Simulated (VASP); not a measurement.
# Ag: drag along a line

Ag, slab, 13 atoms in the cell. PBE, constrained relaxations along a path; PAW potentials Ag (PBE set).

Path: drag along a line, Ag hops from a hollow site to the next hollow site of Ag(100).

## Input

INCAR:
```
PREC = Normal
ENCUT = 250
EDIFF = 1E-6
ISMEAR = 1
SIGMA = 0.1
LREAL = F
LASPH = T
NELM = 100
ALGO = Normal
LWAVE = F
LCHARG = F
IBRION = 2
NSW = 60
ISIF = 2
EDIFFG = -0.03
POTIM = 0.5
KPAR = 2
```

KPOINTS:
```
k-points
0
Gamma
  3 3 1
```

POSCAR.step1:
```
Ag
1.0
    5.7777695091      0.0000000000      0.0000000000
    0.0000000000      5.7777695091      0.0000000000
    0.0000000000      0.0000000000     19.2555000000
Ag
13
Selective dynamics
Direct
    0.0000000000      0.0000000000      0.3115992833  F F F
    0.5000000000      0.0000000000      0.3115992833  F F F
    0.0000000000      0.5000000000      0.3115992833  F F F
    0.5000000000      0.5000000000      0.3115992833  F F F
    0.2500000000      0.2500000000      0.4176858560  T T T
    0.7500000000      0.2500000000      0.4176858560  T T T
    0.2500000000      0.7500000000      0.4176858560  T T T
    0.7500000000      0.7500000000      0.4176858560  T T T
    0.0000000000      0.0000000000      0.5237724287  T T T
    0.5000000000      0.0000000000      0.5237724287  T T T
    0.0000000000      0.5000000000      0.5237724287  T T T
    0.5000000000      0.5000000000      0.5237724287  T T T
    0.2500000000      0.2500000000      0.6263866828  F T T
```

POSCAR.step2:
```
Ag
1.0
    5.7777695091      0.0000000000      0.0000000000
    0.0000000000      5.7777695091      0.0000000000
    0.0000000000      0.0000000000     19.2555000000
Ag
13
Selective dynamics
Direct
    0.0000000000      0.0000000000      0.3115992833  F F F
    0.5000000000      0.0000000000      0.3115992833  F F F
    0.0000000000      0.5000000000      0.3115992833  F F F
    0.5000000000      0.5000000000      0.3115992833  F F F
    0.2500000000      0.2500000000      0.4176858560  T T T
    0.7500000000      0.2500000000      0.4176858560  T T T
    0.2500000000      0.7500000000      0.4176858560  T T T
    0.7500000000      0.7500000000      0.4176858560  T T T
    0.0000000000      0.0000000000      0.5237724287  T T T
    0.5000000000      0.0000000000      0.5237724287  T T T
    0.0000000000      0.5000000000      0.5237724287  T T T
    0.5000000000      0.5000000000      0.5237724287  T T T
    0.1500000000      0.2500000000      0.6263866828  F T T
```

POSCAR.step3:
```
Ag
1.0
    5.7777695091      0.0000000000      0.0000000000
    0.0000000000      5.7777695091      0.0000000000
    0.0000000000      0.0000000000     19.2555000000
Ag
13
Selective dynamics
Direct
    0.0000000000      0.0000000000      0.3115992833  F F F
    0.5000000000      0.0000000000      0.3115992833  F F F
    0.0000000000      0.5000000000      0.3115992833  F F F
    0.5000000000      0.5000000000      0.3115992833  F F F
    0.2500000000      0.2500000000      0.4176858560  T T T
    0.7500000000      0.2500000000      0.4176858560  T T T
    0.2500000000      0.7500000000      0.4176858560  T T T
    0.7500000000      0.7500000000      0.4176858560  T T T
    0.0000000000      0.0000000000      0.5237724287  T T T
    0.5000000000      0.0000000000      0.5237724287  T T T
    0.0000000000      0.5000000000      0.5237724287  T T T
    0.5000000000      0.5000000000      0.5237724287  T T T
    0.0750000000      0.2500000000      0.6263866828  F T T
```

POSCAR.step4:
```
Ag
1.0
    5.7777695091      0.0000000000      0.0000000000
    0.0000000000      5.7777695091      0.0000000000
    0.0000000000      0.0000000000     19.2555000000
Ag
13
Selective dynamics
Direct
    0.0000000000      0.0000000000      0.3115992833  F F F
    0.5000000000      0.0000000000      0.3115992833  F F F
    0.0000000000      0.5000000000      0.3115992833  F F F
    0.5000000000      0.5000000000      0.3115992833  F F F
    0.2500000000      0.2500000000      0.4176858560  T T T
    0.7500000000      0.2500000000      0.4176858560  T T T
    0.2500000000      0.7500000000      0.4176858560  T T T
    0.7500000000      0.7500000000      0.4176858560  T T T
    0.0000000000      0.0000000000      0.5237724287  T T T
    0.5000000000      0.0000000000      0.5237724287  T T T
    0.0000000000      0.5000000000      0.5237724287  T T T
    0.5000000000      0.5000000000      0.5237724287  T T T
    0.0000000000      0.2500000000      0.6263866828  F T T
```

POSCAR.step5:
```
Ag
1.0
    5.7777695091      0.0000000000      0.0000000000
    0.0000000000      5.7777695091      0.0000000000
    0.0000000000      0.0000000000     19.2555000000
Ag
13
Selective dynamics
Direct
    0.0000000000      0.0000000000      0.3115992833  F F F
    0.5000000000      0.0000000000      0.3115992833  F F F
    0.0000000000      0.5000000000      0.3115992833  F F F
    0.5000000000      0.5000000000      0.3115992833  F F F
    0.2500000000      0.2500000000      0.4176858560  T T T
    0.7500000000      0.2500000000      0.4176858560  T T T
    0.2500000000      0.7500000000      0.4176858560  T T T
    0.7500000000      0.7500000000      0.4176858560  T T T
    0.0000000000      0.0000000000      0.5237724287  T T T
    0.5000000000      0.0000000000      0.5237724287  T T T
    0.0000000000      0.5000000000      0.5237724287  T T T
    0.5000000000      0.5000000000      0.5237724287  T T T
   -0.0750000000      0.2500000000      0.6263866828  F T T
```

POSCAR.step6:
```
Ag
1.0
    5.7777695091      0.0000000000      0.0000000000
    0.0000000000      5.7777695091      0.0000000000
    0.0000000000      0.0000000000     19.2555000000
Ag
13
Selective dynamics
Direct
    0.0000000000      0.0000000000      0.3115992833  F F F
    0.5000000000      0.0000000000      0.3115992833  F F F
    0.0000000000      0.5000000000      0.3115992833  F F F
    0.5000000000      0.5000000000      0.3115992833  F F F
    0.2500000000      0.2500000000      0.4176858560  T T T
    0.7500000000      0.2500000000      0.4176858560  T T T
    0.2500000000      0.7500000000      0.4176858560  T T T
    0.7500000000      0.7500000000      0.4176858560  T T T
    0.0000000000      0.0000000000      0.5237724287  T T T
    0.5000000000      0.0000000000      0.5237724287  T T T
    0.0000000000      0.5000000000      0.5237724287  T T T
    0.5000000000      0.5000000000      0.5237724287  T T T
   -0.1500000000      0.2500000000      0.6263866828  F T T
```

POSCAR.step7:
```
Ag
1.0
    5.7777695091      0.0000000000      0.0000000000
    0.0000000000      5.7777695091      0.0000000000
    0.0000000000      0.0000000000     19.2555000000
Ag
13
Selective dynamics
Direct
    0.0000000000      0.0000000000      0.3115992833  F F F
    0.5000000000      0.0000000000      0.3115992833  F F F
    0.0000000000      0.5000000000      0.3115992833  F F F
    0.5000000000      0.5000000000      0.3115992833  F F F
    0.2500000000      0.2500000000      0.4176858560  T T T
    0.7500000000      0.2500000000      0.4176858560  T T T
    0.2500000000      0.7500000000      0.4176858560  T T T
    0.7500000000      0.7500000000      0.4176858560  T T T
    0.0000000000      0.0000000000      0.5237724287  T T T
    0.5000000000      0.0000000000      0.5237724287  T T T
    0.0000000000      0.5000000000      0.5237724287  T T T
    0.5000000000      0.5000000000      0.5237724287  T T T
   -0.2500000000      0.2500000000      0.6263866828  F T T
```

Commands (each step's output is kept before the next begins):
```
cat potpaw_PBE.64/Ag/POTCAR > POTCAR
cp POSCAR.step1 POSCAR
mpirun -np 4 vasp_std > vasp.out
cp POSCAR.step2 POSCAR
mpirun -np 4 vasp_std > vasp.out
cp POSCAR.step3 POSCAR
mpirun -np 4 vasp_std > vasp.out
cp POSCAR.step4 POSCAR
mpirun -np 4 vasp_std > vasp.out
cp POSCAR.step5 POSCAR
mpirun -np 4 vasp_std > vasp.out
cp POSCAR.step6 POSCAR
mpirun -np 4 vasp_std > vasp.out
cp POSCAR.step7 POSCAR
mpirun -np 4 vasp_std > vasp.out
```

## Result

- Barrier (eV): 0.412
- Ionic steps, all stages: 156
- Electronic steps, all stages: 1277

Energy along the pull:

| Share of the way | Energy above the start (eV) |
|---|---|
| 0 | 0.000 |
| 0.2 | 0.119 |
| 0.35 | 0.317 |
| 0.5 | 0.413 |
| 0.65 | 0.317 |
| 0.8 | 0.119 |
| 1 | 0.000 |

The slab is face-centred cubic Ag(100), in-plane cell 5.78 × 5.78 Å, with 3 × 3 k points.

Limits: the adatom repeats in each 2 x 2 surface cell, and the slab has three layers.

VASP 6.6.1 took 2217 s on 4 cores (Intel Xeon Platinum 8488C (Sapphire Rapids)), a shared host.
